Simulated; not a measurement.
# Two states of NiF2

```xyz
6
Lattice="4.6683 0.0000 0.0000 0.0000 4.6683 0.0000 0.0000 0.0000 3.0687" Properties=species:S:1:pos:R:3 pbc="T T T"
Ni    0.0000    0.0000    0.0000
Ni    2.3342    2.3342    1.5344
F     1.4192    1.4192    0.0000
F     3.2491    3.2491    0.0000
F     3.7533    0.9150    1.5344
F     0.9150    3.7533    1.5344
```

Method: PBE, with U_eff = 4.32 eV on Ni d (all-electron-ortho-atomic projectors); PAW, plane waves to 420 eV, 4×4×6 (shifted by 0.5, 0.5, 0.5 steps) mesh, gaussian occupations (width 0.0344 eV), atoms fixed.

State A: Ni1 up, Ni2 up (collinear spin). State B: Ni1 down, Ni2 up (collinear spin).

**Question.** Compare the two self-consistent states.

**Answer.** State B is lower by 9.1 meV an atom at zero smearing.

```csv
state,free energy (meV/atom),largest moment in a small sphere (μB),net moment (μB/cell),gap on mesh (eV),pressure (GPa),largest force (eV/Å)
A,9.1,1.74,4.00,3.86,6.6,0.09
B,0.0,1.72,0.00,4.33,6.2,0.12
```

Origin: a known structure type with other elements, at an estimated volume, so it need not be a known compound. Caveats: the mesh misses a band edge that the path finds; gaps of Fe, Co and Ni magnets come out low on these datasets; an odd or shifted mesh can miss the band edges, so this level's true gap may be smaller.

Of two timed runs behind this (inputs of 6 atoms), the shorter took 41 s of wall time and the longer 50 s, on one thread (processor not recorded). The program was a development build.
